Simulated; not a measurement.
**Al3InAs4: the band gap up the ladder of functionals**

An exercise on one series of results from a longer session: the logs are not shown, and one member is left open.

Code: an electronic-structure code. PAW datasets, plane waves. (Calculated; spin-unpolarised; the phase may be known or hypothetical.)

## Starting point

The cell was relaxed beforehand with r2SCAN.

Space group R3m (No. 160), trigonal; conventional cell a = 4.088 Å, c = 40.122 Å, 24.20 Å³ an atom. Around Al lie 4 As at 2.44–2.49 Å; around Al lie 4 As at 2.46–2.49 Å; around Al lie 4 As at 2.46–2.48 Å; around In lie 4 As at 2.57–2.64 Å; around As lie 4 Al at 2.46–2.49 Å.

As a file:

```cif
data_structure
_symmetry_space_group_name_H-M 'R3m:H'
_symmetry_Int_Tables_number 160
_cell_length_a 4.0883
_cell_length_b 4.0883
_cell_length_c 40.1217
_cell_angle_alpha 90.000
_cell_angle_beta 90.000
_cell_angle_gamma 120.000
_cell_volume 580.77
loop_
_atom_site_label
_atom_site_type_symbol
_atom_site_symmetry_multiplicity
_atom_site_Wyckoff_symbol
_atom_site_fract_x
_atom_site_fract_y
_atom_site_fract_z
_atom_site_occupancy
Al1 Al 3 a 0.00000 0.00000 0.00245 1
Al2 Al 3 a 0.66667 0.33333 0.08333 1
Al3 Al 3 a 0.33333 0.66667 0.16439 1
In1 In 3 a 0.00000 0.00000 0.24946 1
As1 As 3 a 0.66667 0.33333 0.02199 1
As2 As 3 a 0.33333 0.66667 0.10302 1
As3 As 3 a 0.00000 0.00000 0.18374 1
As4 As 3 a 0.66667 0.33333 0.27495 1
```

Set-up of the first run:

input.yaml reads:

```yaml
crystal:
  lattice:
    - [2.0441642743, 1.180198794, 13.3738907709]
    - [-2.0441642743, 1.180198794, 13.3738907709]
    - [0.0, -2.360397588, 13.3738907709]
  atoms:
    - { symbol: Al, position: [0.9975466297, -0.0024533703, -0.0024533703] }
    - { symbol: Al, position: [0.2500017873, 0.2500017873, 0.2500017873] }
    - { symbol: Al, position: [0.502273946, 0.502273946, 0.502273946] }
    - { symbol: In, position: [0.7505420842, 0.7505420842, 0.7505420842] }
    - { symbol: As, position: [0.3113464733, 0.3113464733, 0.3113464733] }
    - { symbol: As, position: [0.5636478098, 0.5636478098, 0.5636478098] }
    - { symbol: As, position: [0.8162621986, 0.8162621986, 0.8162621986] }
    - { symbol: As, position: [0.0583790713, 0.0583790713, 0.0583790713] }
kpoints:
  mp_grid: { grid: [8, 8, 8] }
  band_path:
    path:
      - [[0.0, 0.0, 0.0], [-0.5, -0.5, -0.5], [-0.5, -0.1718582942392, -0.8281417057608]]
      - [[-0.1718582942392, 0.1718582942392, -0.5], [2.579883032995e-16, -2.472766838618e-17, -0.5], [0.0, 0.0, 0.0], [2.76115055714e-16, 0.3359291471196, -0.3359291471196]]
      - [[-0.3359291471196, 9.190264907046e-17, -0.6640708528804], [-0.5, 2.122365614905e-17, -0.5], [0.0, 0.0, 0.0]]
    npoints: 10
hamiltonian:
  xc: pbe
scf:
  occupations: { method: fermi_dirac, width: 0.02 }
  n_extra_bands: 6
output:
  forces: true
  stress: true
  eigenvalues: true
```

On the command line:

```bash
dft run input.yaml --threads 2 --pin off --max-ram 20275MiB --backend cpu --events-out ev --progress --plain --runs-dir out
```

Steps of the session up to this table: Band structure with PBE; r2SCAN; HSE06; PBE+SOC; Single point with PBE0.

One of the session's tables, all rows but one given; the rest of the session is left out.

| level | gap (eV) |
| --- | --- |
| PBE | 0.97 |
| r2SCAN | 1.41 |
| HSE06 | 1.69 |
| PBE+SOC | 0.86 |
| PBE0 | ? |

Q: Estimate the row for PBE0 from the others.

As computed: gap (eV): 2.36. In the column «gap (eV)» it is the highest.

Meshes: PBE 8×8×8, r2SCAN 8×8×8, HSE06 4×4×4, PBE+SOC 8×8×8, PBE0 4×4×4

PBE reaches 57 % of the HSE06 value, and r2SCAN 83 %. PBE0 lies 0.66 eV above HSE06, which differs from it by screening the long-range exchange. The levels disagree on whether the gap is direct.

To keep in mind: Warnings in the runs' records: stress scf threshold loose, stress exchange threshold loose.

Run times: 5 timed runs behind this (inputs of 8 atoms) needed 27 s to 1.9 min of wall time each (median 56 s), on 2 threads of AMD EPYC 7R13 (Zen 3), plus one NVIDIA H100 GPU for 3 of the runs. Of these: PBE band structure, 30 s on 2 threads; r2SCAN single point, 56 s on 2 threads; PBE0 single point, 70 s on one NVIDIA H100 GPU, with 2 threads; HSE06 single point, 1.9 min on one NVIDIA H100 GPU, with 2 threads. The times give a sense of scale, and aren't a controlled comparison. The hosts were shared with other jobs. The program was a development build.
